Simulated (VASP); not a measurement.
Write the native input for VASP 6.6.1 that does the following.

```
Task                   : single point
Functional             : PBE
Potentials or basis    : VASP PAW PBE potentials, release 64 (Bi_d, Se, S)
Cutoff                 : 520 eV
k mesh                 : 8 × 8 × 8
Occupations            : fermi-dirac, width 0.02 eV
Spin                   : no spin polarisation
Dipole correction      : no
Further INCAR settings : ALGO = Fast; EDIFF = 1e-06; NBANDS = 32
```

The structure of Bi2Se2S lies in POSCAR:

```
Bi2Se2S
1.0
    2.0475684719      1.1821642084      9.6314876013
   -2.0475684719      1.1821642084      9.6314876013
    0.0000000000     -2.3643284169      9.6314876013
Bi Se S
2 2 1
Direct
    0.3963451402      0.3963451402      0.3963451402
    0.6036548598      0.6036548598      0.6036548598
    0.2156541422      0.2156541422      0.2156541422
    0.7843458578      0.7843458578      0.7843458578
    0.0000000000      0.0000000000      0.0000000000
```

The cell was built by a generator and needn't be a form met in nature.

These files were run (other wordings do the same):

INCAR

```
SYSTEM = Bi2Se2S
PREC = Accurate
ENCUT = 520
EDIFF = 1E-6
ISMEAR = -1
SIGMA = 0.02
LREAL = .False.
LASPH = .True.
NELM = 60
ALGO = Fast
ISIF = 2
LWAVE = .False.
LCHARG = .False.
GGA = PE
NBANDS = 32
```

KPOINTS

```
Automatic mesh
0
Gamma
  8 8 8
  0 0 0
```

Potentials or basis: VASP PAW PBE potentials, release 64 (Bi_d, Se, S).

The run is started by

```console
$ cat potpaw_PBE.64/Bi_d/POTCAR potpaw_PBE.64/Se/POTCAR potpaw_PBE.64/S/POTCAR > POTCAR
$ mpirun -np 1 vasp_std > vasp.out
```

It gave:

```json
{
 "Pressure": "2.1 GPa",
 "Largest force": "0.190 eV/Å",
 "Band gap on the k mesh": "0.33 eV, direct"
}
```

Caveat: spin-orbit coupling is left out, which as a rule narrows the gap of such compounds by several tenths of an eV.

Run time: 27 min on 1 thread of Intel(R) Xeon(R) 6975P-C (Granite Rapids), on a shared host, peak memory 1.1 GiB.
